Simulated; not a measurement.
The calculation used DFT PBE, scalar-relativistic, plane waves, PAW. All cells share a 420 eV cutoff and Γ-centred k meshes spaced at most about 0.3 Å⁻¹ (2π included). Spin is collinear.

All energies are static (0 K, no zero-point motion).

Two forms of TlGaPtC6N6 were relaxed alike.

1. (parallel moments up to 1.2 μB)

```xyz
15
Lattice="0.0000 5.5119 5.5119 5.5119 0.0000 5.5119 5.5119 5.5119 0.0000" Properties=species:S:1:pos:R:3 pbc="T T T"
Tl    8.2678    8.2678    8.2678
Ga    0.0000    0.0000    0.0000
C     2.1362    5.5119    5.5119
C     5.5119    5.5119    8.8875
C     5.5119    2.1362    5.5119
C     8.8875    5.5119    5.5119
C     5.5119    5.5119    2.1362
C     5.5119    8.8875    5.5119
Pt    5.5119    5.5119    5.5119
N     3.3035    5.5119    5.5119
N     5.5119    5.5119    7.7203
N     5.5119    3.3035    5.5119
N     7.7203    5.5119    5.5119
N     5.5119    5.5119    3.3035
N     5.5119    7.7203    5.5119
```

2. (parallel moments up to 0.9 μB)

```xyz
15
Lattice="0.0000 5.4037 5.4037 5.4037 0.0000 5.4037 5.4037 5.4037 0.0000" Properties=species:S:1:pos:R:3 pbc="T T T"
Tl    8.1056    8.1056    8.1056
Ga    5.4037    5.4037    5.4037
C     2.1947    5.4037    5.4037
C     5.4037    5.4037    8.6127
C     5.4037    2.1947    5.4037
C     8.6127    5.4037    5.4037
C     5.4037    5.4037    2.1947
C     5.4037    8.6127    5.4037
Pt    0.0000    0.0000    0.0000
N     3.3641    5.4037    5.4037
N     5.4037    5.4037    7.4433
N     5.4037    3.3641    5.4037
N     7.4433    5.4037    5.4037
N     5.4037    5.4037    3.3641
N     5.4037    7.4433    5.4037
```

Task: Which arrangement of the elements on these sites is preferred, and by what margin?

Result: Cell 2 is lower, by 123 meV/atom. The two share one framework of sites and differ in which element sits where. Cell 1 has space group F-43m (No. 216), 22.3 Å³/atom and a gap of 0.88 eV on its mesh; cell 2 has space group F-43m (No. 216), 21.0 Å³/atom and a gap of 0.05 eV. The shortest distance is 1.17 Å (C–N) in cell 1 and 1.17 Å (C–N) in cell 2. The denser one is the lower, and pressure would at first widen the difference. Even the lower one lies +0.49 eV/atom against the reference forms of the elements (uncorrected), so neither is stable at this level. In cell 1, Tl is surrounded by 12 N at 3.94 Å and 12 C at 3.95 Å (long against covalent radii, as for large ions); Ga is surrounded by 6 C at 2.14 Å; around C lie 1 N at 1.17 Å, 1 Ga at 2.14 Å, 4 C at 3.02 Å, 1 Pt at 3.38 Å, 4 N at 3.93 Å, 2 Tl at 3.95 Å and 4 N at 4.03 Å; around Pt lie 6 N at 2.21 Å; around N lie 1 C at 1.17 Å, 1 Pt at 2.21 Å, 4 N at 3.12 Å, 1 Ga at 3.30 Å, 4 C at 3.93 Å, 2 Tl at 3.94 Å and 4 C at 4.03 Å. In cell 2, around Tl lie 12 C at 3.85 Å and 12 N at 3.88 Å (long against covalent radii, as for large ions); Ga is surrounded by 6 N at 2.04 Å; C has 1 N at 1.17 Å, 1 Pt at 2.19 Å, 4 C at 3.10 Å, 1 Ga at 3.21 Å, 4 N at 3.80 Å, 2 Tl at 3.85 Å and 4 N at 4.02 Å; Pt is surrounded by 6 C at 2.19 Å; N is surrounded by 1 C at 1.17 Å, 1 Ga at 2.04 Å, 4 N at 2.88 Å, 1 Pt at 3.36 Å, 4 C at 3.80 Å, 2 Tl at 3.88 Å and 4 C at 4.02 Å. Both come from invented guesses.

These runs have no spin–orbit coupling, which can matter for Pt and Tl. Kohn–Sham gaps at this level usually fall short of measured ones. The missing spin–orbit coupling can work the other way here. The magnetic state reached may not be the lowest. Cells relaxed within their symmetry can be saddle points.
